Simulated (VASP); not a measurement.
# CNH₃: convergence, constrained molecular dynamics

CNH₃, molecule in box, 5 atoms in the cell. PBE, constrained or biased molecular dynamics; PAW potentials C, N, H (PBE set). VASP 6.6.1.

Wanted: energy drift within 1 meV/atom/ps; energy fluctuation within 1 meV/atom.

Held coordinates: all bonds to hydrogen; Force field (from an earlier run): trained on the fly.

POSCAR:
```
H3CN
   1.00000000000000
     8.0000000000000000    0.0000000000000000    0.0000000000000000
     0.0000000000000000    9.0000000000000000    0.0000000000000000
     0.0000000000000000    0.0000000000000000    7.5000000000000000
  C               N               H
     1     1     3
Direct
     0.5095215346052111    0.4524944731132788    0.4951509141966881
     0.6328950001818795    0.5421134550473470    0.4894086886276692
     0.3764213140112990    0.4851529070717289    0.4913289072764921
     0.5352667705278367    0.3327120862609396    0.5046483212619776
     0.5918328706737692    0.6506215385067080    0.4805298386371741
```

## Time step (fs)

| Time step (fs) | Energy drift (meV/atom/ps) | Energy fluctuation (meV/atom) | Time (s) |
|---|---|---|---|
| 4 | 0.0 | 0.9 | 3.9 |
| 3 | 0.0 | 0.5 | 4.5 |
| 2 | 0.0 | 0.1 | 6.8 |
| 1.5 | 0.0 | 0.1 | 11 |
| 1 | 0.0 | 0.0 | 13 |
| 0.5 (reference) | 0.0 | 0.0 | 25 |

Chosen: 3, the loosest value from which every tighter one stays within half of the tolerance.

## All choices together

| Input | Energy drift (meV/atom/ps) | Energy fluctuation (meV/atom) | Time (s) |
|---|---|---|---|
| no constraints at a long step (naive) | no result | no result | 1.0 |
| chosen settings | 0.0 | 0.5 | 4.5 |
| reference settings throughout | 0.0 | 0.0 | 25 |

The tolerance is met.

## The input

INCAR:
```
SYSTEM = H3CN
  PREC = Normal
  ENCUT = 400
  ISYM = 0
  ISMEAR = 0
  SIGMA = 0.05
  LWAVE = .FALSE.
  LCHARG = .FALSE.
  ML_LMLFF = .TRUE.
  ML_MODE = run
  NWRITE = 0
  IBRION = 0
  ISIF = 2
  TEBEG = 300
  POTIM = 3.0
  RANDOM_SEED = 414063 0 0
  MDALGO = 1
  ANDERSEN_PROB = 0.0
  SHAKETOL = 1E-6
  NSW = 3330
  ML_OUTBLOCK = 10
```

KPOINTS:
```
k-points
0
Gamma
  1 1 1
```

ICONST:
```
R 1 3 0
R 1 4 0
R 2 5 0
```

Commands:
```
cat potpaw_PBE.64/C/POTCAR potpaw_PBE.64/N/POTCAR potpaw_PBE.64/H/POTCAR > POTCAR
cp ../ML_FF ML_FF
cp ../POSCAR.min POSCAR
mpirun -np 4 vasp_gam > vasp.out
```

Limits: ML_FF is the force field of an earlier training run on this subject; POSCAR.min is its relaxed minimum; no thermostat acts, so the chosen run averages 283 K and not 300 K; forces come from a force field fitted to DFT on this subject alone.

The chosen input took VASP 6.6.1 4.5 s on 4 cores (Intel Xeon Platinum 8259CL @ 2.50GHz (Skylake/Cascade Lake)), a shared host.
